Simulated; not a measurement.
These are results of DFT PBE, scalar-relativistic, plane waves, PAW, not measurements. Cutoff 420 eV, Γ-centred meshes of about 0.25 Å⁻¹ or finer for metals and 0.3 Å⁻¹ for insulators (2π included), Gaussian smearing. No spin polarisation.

Temperature and zero-point effects are left out.

Two forms of Ba₃Mg₂ were relaxed alike.

A.

```
CELL_PARAMETERS angstrom
4.08588 2.35899 8.42087
-4.08588 2.35899 8.42087
0.00000 -4.71797 8.42087
ATOMIC_POSITIONS crystal
Ba 0.31268 0.75000 0.18732
Ba 0.81268 0.68732 0.25000
Ba 0.25000 0.81268 0.68732
Ba 0.75000 0.18732 0.31268
Ba 0.18732 0.31268 0.75000
Ba 0.68732 0.25000 0.81268
Mg 0.69226 0.69226 0.69226
Mg 0.19226 0.19226 0.19226
Mg 0.80774 0.80774 0.80774
Mg 0.30774 0.30774 0.30774
```

B.

```
CELL_PARAMETERS angstrom
4.03471 2.32944 4.22731
-4.03471 2.32944 4.22731
0.00000 -4.65888 4.22731
ATOMIC_POSITIONS crystal
Ba 0.00000 0.00000 0.50000
Ba 0.50000 0.00000 0.00000
Ba 0.00000 0.50000 0.00000
Mg 0.61363 0.61363 0.61363
Mg 0.38637 0.38637 0.38637
```

Problem. Which is lower in energy, and by how much?

Solution. A is lower, by 11 meV/atom. A has space group R-3c (No. 167), 48.7 Å³/atom and no gap on its mesh; B has space group R-3m (No. 166), 47.7 Å³/atom and no gap. Counting all near atoms (those within 1.25 times the shortest distance at each site; a plus sign parts nearer from farther groups), A has Ba 8, Mg 1 and B has Ba 2+8, Mg 1. Even the lower one lies +0.08 eV/atom against the reference forms of the elements (uncorrected), so neither is stable at this level. In A, around Ba lie 4 Mg at 3.66–3.86 Å and 4 Ba at 4.18 Å; Mg is surrounded by 1 Mg at 2.92 Å and 6 Ba at 3.66–3.86 Å. In B, around Ba lie 2 Mg at 3.63 Å, 4 Ba at 4.03 Å and 4 Mg at 4.28 Å; Mg is surrounded by 1 Mg at 2.88 Å, 3 Ba at 3.63 Å and 6 Ba at 4.28 Å. Both come from trial cells of a structure search, whose lowest cell (P-3m1, 49.2 Å³/atom) lies 49 meV/atom below the lower of the two.

The k mesh leaves some 4 meV/atom of noise in the energy of each metallic cell. Cells relaxed within their symmetry can be saddle points. Some candidate types were left out of the draw beforehand, so a known form may be missing.

Timing: 3 of the runs behind this (PBE cell relaxation; inputs of 5 to 10 atoms) took 50 s to 5.3 min of wall time each, on one thread of Arm Neoverse V1. Launch command: `dft run input.yaml --threads 1 --pin off --max-ram 2560MiB --backend cpu --events-out ev --progress --plain --runs-dir out`. The hosts were shared, so the times are rough. The program was a development build.
